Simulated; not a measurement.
Input

```yaml
crystal:
  lattice:
    - [0.0, 4.376929818, 4.376929818]
    - [4.376929818, 0.0, 4.376929818]
    - [4.376929818, 4.376929818, 0.0]
  atoms:
    - { symbol: Yb, position: [0.125, 0.125, 0.125] }
    - { symbol: Yb, position: [0.875, 0.875, 0.875] }
hamiltonian:
  xc: revpbe
  pseudopotentials:
    kind: paw
    paw:
      Yb: "pseudopotentials/Yb.paw"
basis:
  ecutwfc: 420
  fft_grid_basis: typed
kpoints:
  mp_grid: { grid: [7, 7, 7], shift: [0, 0, 0] }
magnetization:
  spin_polarized: false
scf:
  occupations: { method: fermi_dirac, width: 0.1 }
  lower_state_search: "off"
output:
  stress: true
```

and its output:

```
band count auto-derived: 30 (N_el = 48.0; filled up to band 24; 29 by the electrons, moments and atoms)
Engine: dft, x86_64-unknown-linux-gnu
Pseudopotentials: kind: paw
Pseudopotential: Yb, paw, valence charge 24, recommended cutoff 420 eV (normal) 
Functional definition: revPBE
  parameter kappa = 1.245
  parameter beta = 0.06672455060314922
  exchange = pbe_x(kappa = kappa, mu = beta*pi^2/3)
  correlation = pbe_c(beta = beta)
Crystal: 2 atoms, lattice volume = 167.702 Å³
Basis set: ecut = 420 eV, 3287 PW (Γ)
Bands: 30, of which v1, the nominal top of the filled ones, is band 24 counted from 1 (23 counted from 0)
Symmetry: 48 space group operations
Space group: Fd-3m (ITA 227), of the structure as read, at distance tolerance 5.5e-5 Å
k-points: 20 of 343
Non-local potential: Yb, projectors of the file, l = 0: 3, l = 1: 2, l = 2: 2, l = 3: 3
PAW form: soft (Blöchl's): semilocal exchange-correlation on the pseudo side does not see the compensation charge
PAW frozen core: Yb, regenerated for the run's functional, and the local potential with it (the file was generated under x = pbe(κ = 0.804, μ = 0.2195149727645171), c = pbe(β = 0.06672455060314922))
PAW one-centre angular grid: Yb, 590 points (default); XC on 64 Gauss nodes
Initial density: superposition of atomic densities (neutral atoms: chi_scale 0, normalization atom), corrected by the library's trained network
Initial wavefunctions: pseudopotential atomic-orbital guess
Functional: x = revpbe(κ = 1.245, μ = 0.2195149727645171), c = pbe(β = 0.06672455060314922)
SCF iter   1: F=—  HF=-27605.336103 eV  |F-HF|=—  |Δ(HF+E_count)|=         —  Δρ=7.60e-3  dr2=8.74e-2  ethr=1.77e-3  ⟨swp⟩=5.3  Hψ=2441  notcnv=0
SCF iter   2: F=—  HF=-27606.088251 eV  |F-HF|=—  |Δ(HF+E_count)|=   7.52e-1  Δρ=1.14e-1  dr2=2.03e1  ethr=1.82e-4  ⟨swp⟩=3.0  Hψ=1759  notcnv=0  recentre
SCF iter   3: F=—  HF=-27605.318619 eV  |F-HF|=—  |Δ(HF+E_count)|=   7.70e-1  Δρ=6.62e-3  dr2=6.65e-2  ethr=1.82e-4  ⟨swp⟩=3.0  Hψ=1743  notcnv=0
SCF iter   4: F=—  HF=-27605.311787 eV  |F-HF|=—  |Δ(HF+E_count)|=   6.83e-3  Δρ=5.10e-3  dr2=4.05e-2  ethr=1.39e-4  ⟨swp⟩=1.1  Hψ=761  notcnv=0
SCF iter   5: F=—  HF=-27605.297279 eV  |F-HF|=—  |Δ(HF+E_count)|=   1.45e-2  Δρ=2.11e-3  dr2=7.84e-3  ethr=8.44e-5  ⟨swp⟩=1.1  Hψ=602  notcnv=0
SCF iter   6: F=—  HF=-27605.302339 eV  |F-HF|=—  |Δ(HF+E_count)|=   5.06e-3  Δρ=8.76e-3  dr2=1.22e-1  ethr=1.63e-5  ⟨swp⟩=2.0  Hψ=1113  notcnv=0  recentre
SCF iter   7: F=—  HF=-27605.297901 eV  |F-HF|=—  |Δ(HF+E_count)|=   4.44e-3  Δρ=6.20e-3  dr2=6.10e-2  ethr=1.63e-5  ⟨swp⟩=1.0  Hψ=760  notcnv=0
SCF iter   8: F=—  HF=-27605.293682 eV  |F-HF|=—  |Δ(HF+E_count)|=   4.22e-3  Δρ=1.97e-3  dr2=6.10e-3  ethr=1.63e-5  ⟨swp⟩=2.2  Hψ=1044  notcnv=0
SCF iter   9: F=—  HF=-27605.293275 eV  |F-HF|=—  |Δ(HF+E_count)|=   4.07e-4  Δρ=1.19e-3  dr2=2.23e-3  ethr=1.27e-5  ⟨swp⟩=2.2  Hψ=1016  notcnv=0
SCF iter  10: F=—  HF=-27605.293108 eV  |F-HF|=—  |Δ(HF+E_count)|=   1.67e-4  Δρ=7.43e-4  dr2=8.85e-4  ethr=4.65e-6  ⟨swp⟩=1.0  Hψ=600  notcnv=0
SCF iter  11: F=—  HF=-27605.293044 eV  |F-HF|=—  |Δ(HF+E_count)|=   6.37e-5  Δρ=2.85e-4  dr2=1.31e-4  ethr=1.84e-6  ⟨swp⟩=1.0  Hψ=600  notcnv=0
SCF iter  12: F=—  HF=-27605.293036 eV  |F-HF|=—  |Δ(HF+E_count)|=   8.37e-6  Δρ=3.45e-5  dr2=1.95e-6  ethr=2.72e-7  ⟨swp⟩=1.2  Hψ=621  notcnv=0
SCF iter  13: F=—  HF=-27605.293092 eV  |F-HF|=—  |Δ(HF+E_count)|=   5.63e-5  Δρ=6.63e-6  dr2=6.00e-8  ethr=2.08e-10  ⟨swp⟩=4.4  Hψ=3175  notcnv=0
SCF iter  14: F=-27605.293092 eV  HF=-27605.293092 eV  |F-HF|=3.81e-9  |Δ(HF+E_count)|=   7.71e-9  Δρ=1.55e-6  dr2=3.41e-9  ethr=1.25e-10  ⟨swp⟩=3.0  Hψ=2041  notcnv=0
SCF 1 converged in 14 iterations: F = -27605.293092 eV  dr2 = 3.41e-9
SCF converged after 14 iterations
Free energy (F): -27605.293092 eV
Harris-Foulkes:  -27605.293092 eV  (|F-HF|=3.81e-9)
Internal energy: -27605.148649 eV  (E = F + TS)
E sigma→0 (E₀):  -27605.220871 eV
Entropy (-TS):   -0.144443 eV (-72.222 meV/atom)
Fermi energy:    3.411903 eV
--- Per-component energies (eV) ---
  E_band       = -364.138796
  E_kinetic    = 691.494224
  E_local      = -16526.061713  (includes V_loc(G=0)·N_el)
  E_nonlocal   = 1129.238457
  E_hartree    = 7264.259488
  E_xc         = -317.724955
  E_vxc        = -393.878450  (∫ρ·V_xc dr)
  E_paw        = -14742.209032  (= ΣΔE_a)
  E_vpaw       = 206.558724  (= ΣTr[D̂ρ^β])
  E_aug_tail   = 0.000006  (compensation charges beyond the density's cutoff)
  E_ewald      = -5103.938097
  E_core_change = -0.207027  (= ΣΔE_core)
  E_smearing   = -0.144443  (= −TS)
  E_closure    = 0.000000  (closes the sum)
  Σ components = -27605.293092   (vs F -27605.293092, Δ=0.00e0)
--- Stress (GPa, compression-positive) ---
        0.159689      -0.000000      -0.000000
        0.000000       0.159689      -0.000000
       -0.000000       0.000000       0.159689
  P = ⅓ Tr σ = 0.1597 GPa (1.597 kbar)
```

The revPBE equation of state behind this (2 atoms in its input) needed 2.4 s of wall time on 2 threads (processor not recorded). The program was a development build.
